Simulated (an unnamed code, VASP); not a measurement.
# Si27HC27 (start site: H_i (antibonding, by C)): VASP beside the unnamed code

Wanted: the spread between two codes on one cell, functional and k mesh. The cell is taken from a series of runs on this material, whose earlier steps may have relaxed, scaled, displaced or heated it; both programs get it as it stands.

Method: plane waves, with VASP 6.6.1 beside it; r2SCAN, in the unnamed code.

## Step 1: Starting point

The cell holds 55 atoms: 27 Si, 27 C and 1 H. Cell: a = 9.242 Å, b = 9.242 Å, c = 9.242 Å, α = 60.0°, β = 60.0°, γ = 60.0°. It derives from SiC (SiC (F-43m)). Nearest the centre at fractional (0.465, 0.465, 0.271): C41 at 1.14 Å, H55 at 1.75 Å, Si17 at 1.78 Å, Si23 at 1.80 Å, Si14 at 1.88 Å, C43 at 2.29 Å, C40 at 2.29 Å, C49 at 2.30 Å.

Coordinates:

```xyz
55
Lattice="0.0000 6.5348 6.5348 6.5348 0.0000 6.5348 6.5348 6.5348 0.0000" Properties=species:S:1:pos:R:3 pbc="T T T"
Si    6.5208    6.5329   13.0392
Si    8.6964    8.7086   13.0332
Si   10.8724   10.8845   13.0394
Si    2.1547    6.5279    8.6826
Si    4.3426    8.7157    8.6826
Si    6.5208   10.8845    8.6876
Si   10.8774   13.0624   10.8704
Si    6.5268    8.7084   10.8633
Si    8.6966   10.8783   10.8634
Si   13.0505    8.7017    8.6826
Si    8.7036    4.3548    8.6826
Si   10.8724    6.5329    8.6876
Si    2.1615    2.1737    4.3283
Si    4.3425    4.3545    4.3218
Si    6.5158    6.5279    4.3216
Si   10.8773    8.7018    6.5094
Si    6.4790    4.3916    6.5461
Si    8.7037    6.5279    6.5093
Si   13.0503   10.8895   10.8704
Si    8.6963    6.5390   10.8633
Si   10.8662    8.7087   10.8634
Si    2.1548    4.3546    6.5094
Si    4.3792    6.4914    6.5460
Si    6.5157    8.7158    6.5093
Si    4.3791    4.3914    8.6458
Si    6.4784    6.4906    8.6451
Si    8.6964    8.7084    8.6937
C     1.0740    1.0862    1.0621
C     3.2496    3.2618    1.0624
C     5.4293    5.4414    1.0613
C     3.2521    1.0837    3.2385
C     5.4283    3.2617    3.2409
C     7.6090    5.4423    3.2408
C     5.4282    1.0861    5.4164
C     7.5981    3.2724    5.4270
C     9.7846    5.4424    5.4166
C     1.0716    3.2642    3.2384
C     3.2495    5.4404    3.2409
C     5.4302    7.6211    3.2408
C     3.2519    3.2640    5.4186
C     5.4292    5.4414    5.3681
C     7.6066    7.6187    5.4187
C     5.4292    3.2137    7.5961
C     7.6571    5.4413    7.5957
C     9.7845    7.6210    7.5951
C     1.0740    5.4403    5.4164
C     3.2602    7.6104    5.4269
C     5.4303    9.7967    5.4165
C     3.2015    5.4415    7.5960
C     5.4291    7.6694    7.5957
C     7.6089    9.7966    7.5951
C     5.4289    5.4411    9.8237
C     7.5977    7.6099    9.7646
C     9.7949    9.8071    9.7650
H     5.4291    5.4418    7.5954
```

## Step 2: unnamed code: single point, r2SCAN

The unnamed code runs on its default PAW (the set named soft_2) files.

A single point takes one fixed geometry, so differences don't come from the geometry; what else differs is listed under the comparison.

Contents of input.yaml:

```yaml
crystal:
  checkpoint: "../qm1.relax.run"
  host: checkpoint
basis:
  ecutwfc: 500
  xc_grid: 2
hamiltonian:
  xc: r2scan
kpoints:
  mp_grid: { grid: [2, 2, 2], shift: [0.5, 0.5, 0.5] }
scf:
  occupations: { method: fixed }
  max_iter: 100
output:
  forces: true
  eigenvalues: true
  charged_corrections: { defect_position: [0.465256, 0.465256, 0.2709] }
checkpoint:
  read: "../qm1.relax.run"
  write: "../qm1.point_neutral.run"
  compress: false
  write_wavefunctions: false
  write_every: 100000
magnetization:
  spin_polarized: true
  initial_magnetization: 1
  spin_locking: { lock_magnetization: hard }
```

The run is started by

```bash
$ dft run input.yaml --threads 4 --pin off --max-ram 7536MiB --backend cpu --events-out ev --progress --plain --runs-dir out
```

Numbers of over 12 decimals in the logs are rounded to 6 here.

The program printed:

```text
Warning: This run holds its total moment fixed (magnetization.spin_locking.lock_magnetization: hard) and mixes its density by anderson or broyden (scf.mixing.algorithm, typed or taken by auto). Slabs with a fixed moment have converged under broyden above another state at the same moment, at the default mixing steps and at smaller ones, and under scf.lower_state_search: standard, light or off a state that such a mixer [...]
checkpoint.read: the saved state was converged at a total charge of -1 e, and this run's is 0 e: a saved density that it takes is scaled to its electron count
crystal.checkpoint: the structure is that of <dir>, a `relax` run, at its step 19: its result, under r2scan at a charge of -1 e; 55 atoms read, 0 with a starting moment; this deck's charge is 0 e; crystal.structure_sha256 for this input is
Engine: dft, x86_64-unknown-linux-gnu
Pseudopotentials: kind: paw
Pseudopotential: Si, paw, valence charge 4, recommended cutoff 500 eV (meta_gga), Si.paw
Pseudopotential: C, paw, valence charge 4, recommended cutoff 500 eV (meta_gga), C.paw
Pseudopotential: H, paw, valence charge 1, recommended cutoff 500 eV (meta_gga), H.paw
Functional definition: r2SCAN
  parameter k0 = 0.174
  parameter k1 = 0.065
  parameter a1 = 4.9479
  exchange = r2scan_x(k0 = k0, k1 = k1, a1 = a1)
  correlation = r2scan_c
Crystal: 55 atoms, lattice volume = 558.130 Å³
Basis set: ecut = 500 eV, 14163 PW (Γ), exchange–correlation on 144×144×144 points (8 copies of the dense FFT grid, shifted against one another)
Bands: 164, of which v1, the nominal top of the filled ones, is band 109 counted from 1 (108 counted from 0)
Symmetry: 1 space group operations
Space group: P1 (ITA 1), of the structure as read, at distance tolerance 8.2e-5 Å
Magnetic group: BNS 1.1 (UNI 1), of the structure as read, at distance tolerance 8.2e-5 Å
k-points: 4 of 8 (time reversal used)
Non-local potential: Si, projectors of the file, l = 0: 2, l = 1: 2, l = 2: 2
Non-local potential: C, projectors of the file, l = 0: 2, l = 1: 2, l = 2: 1
Non-local potential: H, projectors of the file, l = 0: 2, l = 1: 1
PAW form: soft (Blöchl's): semilocal exchange-correlation on the pseudo side does not see the compensation charge
PAW frozen core: Si, regenerated for the run's functional (the file was generated under x = pbe(κ = 0.804, μ = 0.219515), c = pbe(β = 0.066725))
PAW frozen core: C, regenerated for the run's functional (the file was generated under x = pbe(κ = 0.804, μ = 0.219515), c = pbe(β = 0.066725))
PAW one-centre angular grid: Si, 302 points (default); XC on 160 Gauss nodes
PAW one-centre angular grid: C, 302 points (default); XC on 239 of its mesh's 2573 points in the sphere
PAW one-centre angular grid: H, 302 points (default); XC on 160 Gauss nodes
Initial density: read from a saved state, or passed on in memory by an earlier SCF of this step, an earlier step, the calling program or the single point that the run made first
Starting moments: Σ|m| = 1 μB on 55 of 55 sites; this step starts from the density that it was given
Initial wavefunctions: those read from a saved state, or passed on in memory by an earlier step or the calling program
Functional: x = r2scan, c = r2scan; τ floored in thin density (d = 2e-4 eV/Å³)
iter 1 solved again at ethr=4.29e-4 eV; its pass at ethr=3.10e-3 eV (dr2=9.30e-1 eV) is discarded
SCF iter   1: F=—  HF=-24078.705620 eV  |F-HF|=—  |Δ(HF+E_count)|=         —  Δρ=8.46e-3 (↑2.08e-3 ↓8.46e-3)  dr2=9.23e-1  dr2_τ=3.80e-3  dr2_m=9.83e-2  M=1.000 μB ∫|m|=1.000 μB  β_m=0.30  ethr=4.29e-4  ⟨swp⟩=1.0  Hψ=3656  notcnv=0
preconditioner: auto → Resta (q_TF=auto, 2.331 Å⁻¹)  ε∞=4.3  [insulator: Δε(μ)=0.050 eV  Ē_g=12.799 eV  n_scr=112 (ndim 8)  ℏωp=23.2 eV  f_vac=0.000  ε∞_Penn≈4.3]
spin=Collinear: Resta preconditioning applied to the charge; magnetization (m = ρ↑ − ρ↓) channel mixes plain (no charge-response kernel on spin).
SCF iter   2: F=—  HF=-24078.635789 eV  |F-HF|=—  |Δ(HF+E_count)|=   6.98e-2  Δρ=3.89e-3 (↑1.57e-3 ↓3.89e-3)  dr2=1.16e-1  dr2_τ=9.66e-4  dr2_m=3.03e-2  M=1.000 μB ∫|m|=1.011 μB  β_m=0.30  ethr=4.25e-4  ⟨swp⟩=2.0  Hψ=1262  notcnv=0  defer=13  κ⁻¹=1.0e0(r=1)
SCF iter   3: F=—  HF=-24078.645581 eV  |F-HF|=—  |Δ(HF+E_count)|=   9.79e-3  Δρ=2.23e-3 (↑1.11e-3 ↓2.23e-3)  dr2=2.73e-2  dr2_τ=2.36e-4  dr2_m=1.18e-2  M=1.000 μB ∫|m|=1.023 μB  β_m=1.20  ethr=5.36e-5  ⟨swp⟩=3.1  Hψ=1894  notcnv=0  defer=427  κ⁻¹=1.3e-2(r=2)
[...]
atom   8  C      0.06758532    -0.06512817    -0.09450128
  atom   9  Si    -0.25323628     0.10447648     0.27073417
  atom  10  C      0.07015987     0.02877913    -0.06083125
  atom  11  Si    -0.05289607     0.04742310    -0.00456881
  atom  12  C     -0.02720791    -0.07030855    -0.07025850
  atom  13  Si    -0.24967611     0.24056960     0.13822916
  atom  14  C      0.06942344    -0.01907691    -0.01333602
  atom  15  Si    -0.10782624    -0.00423739     0.04974238
  atom  16  C      0.01820606     0.00216810    -0.05614348
  atom  17  Si     0.00320910     0.09053485     0.05842813
  atom  18  C      0.02950749    -0.06853200    -0.00992316
  atom  19  Si     0.24208038    -0.10687862     0.27975515
  atom  20  C     -0.06095587     0.06371447    -0.09402686
  atom  21  Si     0.09991664    -0.25015347     0.26883074
  atom  22  C      0.03550048     0.06534377    -0.06058295
  atom  23  Si     0.04330548    -0.04859157    -0.00363618
  atom  24  C     -0.06615295    -0.03369252    -0.07000071
  atom  25  Si    -0.00439163    -0.00196286     0.01905211
  atom  26  C      0.07569119     0.06975439     0.03857155
  atom  27  Si    -0.25308961    -0.24798680    -0.07691752
  atom  28  C      0.01682094     0.01261665     0.53296585
  atom  29  Si     0.24431966     0.24914586    -0.07261280
  atom  30  C     -0.06725025    -0.07161423     0.03724411
  atom  31  Si    -0.24587002    -0.11514113    -0.20842648
[...]
atom  48  C     -0.01627831     0.02570277     0.02057507
  atom  49  Si    -0.70953364    -0.70355882     0.76382461
  atom  50  C     -0.01276201    -0.01852693    -0.61279787
  atom  51  Si     0.71521401     0.71959193     0.76157404
  atom  52  C     -0.01446179    -0.02305465    -0.07436715
  atom  53  Si    -0.00775640     0.00069971    -0.04728829
  atom  54  C      0.01778535     0.00838646    -0.05204714
  atom  55  H     -0.00818132    -0.00968863    -0.00642605
  max |Σ_I F_I| component: 3.00e-2 eV/Å
--- Band table (eV; the first three rows and the last of 8) ---
  k-point 0 ↑: bands = [... 105 lower, 8.7477, 8.7596, 9.2696, 9.2899, 12.2771, 12.2783, 12.5429, 13.0237, ... 51 higher]
  k-point 1 ↑: bands = [... 105 lower, 8.6762, 8.9287, 9.1052, 9.1474, 11.8585, 12.8857, 13.0513, 13.4437, ... 51 higher]
  k-point 2 ↑: bands = [... 105 lower, 8.6892, 8.9286, 9.1035, 9.1616, 11.8563, 12.8873, 13.0526, 13.4437, ... 51 higher]
  k-point 3 ↓: bands = [... 105 lower, 8.7243, 8.9730, 9.1992, 9.6489, 11.9041, 12.9040, 13.0769, 13.4624, ... 51 higher]
```

Elapsed: 71 s, on 4 threads of Intel Xeon Platinum 8375C at 2.90GHz (Ice Lake), shared host; peak memory 3 GiB.

## Step 3: VASP: single point, r2SCAN

The same cell, functional and mesh now go to VASP, with its own data sets.

Lines of VASP's logs that name or quote its potential files are left out.

Contents of INCAR:

```
SYSTEM = Si27HC27
PREC = Accurate
ENCUT = 580
EDIFF = 1E-06
NELM = 200
ISMEAR = 0
SIGMA = 0.01
LREAL = Auto
ALGO = Normal
METAGGA = R2SCAN
LASPH = .TRUE.
NBANDS = 152
ISPIN = 2
MAGMOM = 0 0 0 0 0 0 0 0 0 0 0 0 0 0 0 0 0 0 0 0 0 0 0 0 0 0 0 0.01 0.01 0.01 0.01 0.01 0.01 0.01 0.02 0.01 0.01 0.01 0.01 0.01 0.04 0.01 0.04 0.04 0.01 0.01 0.02 0.01 0.04 0.04 0.01 0.04 0.02 0.02 0.21
LORBIT = 11
LWAVE = .FALSE.
LCHARG = .FALSE.
ISIF = 2
ISYM = 0
NUPDOWN = 1
GGA_COMPAT = .FALSE.
LMIXTAU = .TRUE.
KPAR = 4
```

Contents of POSCAR:

```
Si27HC27
1.0
    0.0000000000      6.5348422423      6.5348422423
    6.5348422423      0.0000000000      6.5348422423
    6.5348422423      6.5348422423      0.0000000000
Si C H
27 27 1
Direct
    0.9985973521      0.9967398940      0.0011038788
    0.9981434715      0.9962667995      0.3345021209
    0.9986136820      0.9967574512      0.6670006707
    0.9989385184      0.3297222758      0.0000060939
    0.9989344483      0.3297253031      0.3348002870
    0.9985945153      0.3308403621      0.6670124174
    0.9989144258      0.6645411954      0.9999781024
    0.9981072988      0.6642577093      0.3345088982
    0.9981269225      0.6642585904      0.6665394037
    0.3315939998      0.9970724633      0.9999974825
    0.3315875233      0.9970755287      0.3348037763
    0.3326871118      0.9967431402      0.6670142915
    0.3320999161      0.3302414151      0.0005283911
    0.3315963304      0.3297460928      0.3347616890
    0.3315812662      0.3297310209      0.6673540057
    0.3315979715      0.6645081552      0.9999988130
    0.3411503426      0.6605656093      0.3308847736
    0.3315680526      0.6645255495      0.6673624815
    0.6663926797      0.9970526488      0.9999884412
    0.6661187136      0.9962479286      0.3345106535
    0.6661223741      0.9962634936      0.6665415073
    0.6663611293      0.3297403416      0.0000039650
    0.6624637069      0.3392424717      0.3308955393
    0.6663770973      0.3297099516      0.6673663324
    0.6624617439      0.6605750111      0.0095384852
    0.6624010634      0.6605252282      0.3308334009
    0.6660992960      0.6642596459      0.6665144203
    0.0821977772      0.0803318185      0.0840190289
    0.0822180221      0.0803599154      0.4169155624
    0.0821288314      0.0802807601      0.7505495984
    0.0818789088      0.4136898522      0.0839616486
    0.0822000396      0.4137407431      0.4169249280
    0.0821856400      0.4137424086      0.7506240792
    0.0822016048      0.7466510546      0.0840034127
    0.0842678919      0.7462010745      0.4164987021
    0.0822077916      0.7466670735      0.7506241354
    0.4155429645      0.0800159883      0.0839647772
    0.4155964781      0.0803427819      0.4169221956
    0.4155967629      0.0803308172      0.7506259413
    0.4155249426      0.4136646429      0.0839545782
    0.4116679915      0.4097897832      0.4210129854
    0.4155253047      0.4136720001      0.7503398939
    0.4116837446      0.7507103647      0.0800955816
    0.4116311889      0.7507141432      0.4210277973
    0.4155902331      0.7466601685      0.7506154651
    0.7485055829      0.0803428373      0.0840074868
    0.7480781858      0.0823830719      0.4165055024
    0.7485201592      0.0803491241      0.7506334130
    0.7525799823      0.4098036640      0.0801093588
    0.7525847232      0.4097560994      0.4210329188
    0.7485069178      0.4137430212      0.7506198019
    0.7525785468      0.7507062819      0.0800549986
    0.7480515185      0.7461830155      0.4164570901
    0.7480864949      0.7462161964      0.7526591677
    0.5821179238      0.5801768713      0.2506203400
```

Contents of KPOINTS:

```
Points of the shifted mesh
8
Reciprocal
 0.2500000000  0.2500000000  0.2500000000 1
 0.2500000000  0.2500000000  0.7500000000 1
 0.2500000000  0.7500000000  0.2500000000 1
 0.2500000000  0.7500000000  0.7500000000 1
 0.7500000000  0.2500000000  0.2500000000 1
 0.7500000000  0.2500000000  0.7500000000 1
 0.7500000000  0.7500000000  0.2500000000 1
 0.7500000000  0.7500000000  0.7500000000 1
```

The projector-augmented-wave data sets are Si, C and H (PBE family, release 64).

The run is started by

```bash
$ mpirun -np 8 vasp_std
```

The program printed:

```text
[banner, memory and clock lines left out]
running    8 mpi-ranks, on    1 nodes
[...]
|                                                                             |
|           W    W    AA    RRRRR   N    N  II  N    N   GGGG   !!!           |
|           W    W   A  A   R    R  NN   N  II  NN   N  G    G  !!!           |
|           W    W  A    A  R    R  N N  N  II  N N  N  G       !!!           |
|           W WW W  AAAAAA  RRRRR   N  N N  II  N  N N  G  GGG   !            |
|           WW  WW  A    A  R   R   N   NN  II  N   NN  G    G                |
|           W    W  A    A  R    R  N    N  II  N    N   GGGG   !!!           |
|                                                                             |
|     For optimal performance we recommend to set                             |
|       NCORE = 2 up to number-of-cores-per-socket                            |
|     NCORE specifies how many cores store one orbital (NPAR=cpu/NCORE).      |
|     This setting can greatly improve the performance of VASP for DFT.       |
[...]
|                                                                             |
|     You enforced a specific xc type in the INCAR file but a different       |
|     [... a line on the potential file left out ...]
|     I HOPE YOU KNOW WHAT YOU ARE DOING!                                     |
|                                                                             |

 LDA part: xc-table for (None), standard interpolation
 POSCAR, INCAR and KPOINTS ok, starting setup
[...]
entering main loop
       N       E                     dE             d eps       ncg     rms          rms(c)
DAV:   1     0.577841455508E+03    0.57784E+03   -0.10892E+05  4864   0.145E+03
DAV:   2    -0.524860608510E+03   -0.11027E+04   -0.10431E+04  5952   0.247E+02
DAV:   3    -0.600763333623E+03   -0.75903E+02   -0.75066E+02  5992   0.597E+01
DAV:   4    -0.602333943583E+03   -0.15706E+01   -0.15652E+01  5976   0.942E+00
[...]
DAV:  22    -0.522023657307E+03   -0.25382E-04   -0.14583E-05  5376   0.114E-02    0.140E-02
DAV:  23    -0.522023658911E+03   -0.16045E-05   -0.22585E-06  3736   0.522E-03    0.179E-02
DAV:  24    -0.522023658743E+03    0.16854E-06   -0.58369E-07  3072   0.191E-03
   1 F= -.52202366E+03 E0= -.52202296E+03  d E =-.139877E-02  mag=     1.0000
```

From OUTCAR (step 3):

```text
  FREE ENERGIE OF THE ION-ELECTRON SYSTEM (eV)
  ---------------------------------------------------
  free  energy   TOTEN  =      -522.0236587426 eV

  energy  without entropy=     -522.0222599737  energy(sigma->0) =     -522.02295936

 magnetization (x)
# of ion       s       p       d       tot
------------------------------------------
    1       -0.000  -0.000   0.000  -0.000
    2       -0.000   0.001   0.000   0.000
    3       -0.000   0.000   0.000  -0.000
    4       -0.000   0.002   0.000   0.001
    5       -0.000   0.002   0.000   0.001
    6       -0.000  -0.000   0.000  -0.000
    7       -0.000   0.002   0.000   0.001
    8       -0.000   0.001   0.000   0.000
    9       -0.000   0.001   0.000   0.000
   10       -0.000   0.002   0.000   0.001
   11       -0.000   0.002   0.000   0.001
   12       -0.000  -0.000   0.000  -0.000
   13       -0.000   0.001   0.000   0.001
[...]
--------------------------------------------------
tot          0.181   0.386   0.000   0.567
```

SCAN-type functionals tend to overstate the moments of itinerant magnets.

## Step 4: Differences

Known differences besides the potentials themselves: VASP starts from the moments at which the unnamed code ended; VASP keeps PBE cores, the unnamed code makes them for the functional; fixed occupations in the unnamed code, narrow Gaussian smearing in VASP; the cutoff is 500 eV in the unnamed code and 580 eV in VASP (PREC = Accurate, projectors in real space); site moments are counted in spheres of each program's own size. Total energies have different zeros and are not compared.

The two programs side by side:

| quantity | unnamed code | VASP | difference |
| --- | --- | --- | --- |
| total moment, fixed by the input (μB) | 1.00 | 1.00 | 0.00 |
| moment on H55 (μB) | 0.21 | 0.15 | +0.06 |

Forces on 8 of the 55 atoms, those with the largest forces and the largest differences (eV/Å; atoms numbered as in POSCAR):

| atom | unnamed code x, y, z | VASP x, y, z |
| --- | --- | --- |
| Si17 | 0.708, -0.701, -0.636 | 0.727, -0.689, -0.678 |
| Si23 | -0.707, 0.711, -0.637 | -0.687, 0.723, -0.682 |
| Si25 | -0.710, -0.704, 0.764 | -0.689, -0.688, 0.732 |
| Si26 | 0.715, 0.720, 0.762 | 0.735, 0.734, 0.738 |
| C43 | 0.022, 0.586, -0.033 | 0.003, 0.571, -0.003 |
| C49 | 0.592, 0.017, -0.032 | 0.570, 0.002, -0.003 |
| C52 | -0.013, -0.019, -0.613 | -0.029, -0.030, -0.588 |
| C54 | 0.018, 0.008, -0.052 | -0.012, -0.013, -0.010 |

The forces differ by 20 meV/Å r.m.s., which is 8.2 % of the r.m.s. force of 0.244 eV/Å (both taken over all components).

## Step 5: Outcome

* r.m.s. force difference (single point, r2SCAN): 8.2 % of the r.m.s. force

In words: The r.m.s. force difference is 8.2 % of the r.m.s. force (single point, r2SCAN), beyond the 3 % picked in this series as the mark of a large difference. What causes the difference of the single point, r2SCAN pair stays open here. Such differences can come from data sets, numerical settings and the points named under the comparisons, not from the functional's error against experiment.

[Lines on the potential files, build, host, timing and source positions are cut from VASP's logs without a mark.]

[Logs are printed without paths, hosts, clocks, repeated set-up lines and the standing remarks that a program may print on its own settings, such as how far it seeks lower states.]

[Hosts, paths, dates, database ids (printed as entryN), source tags and the programs' standing remarks are cut or masked in the printed files.]

[VASP runs that did not converge can be left out without a line of their own.]
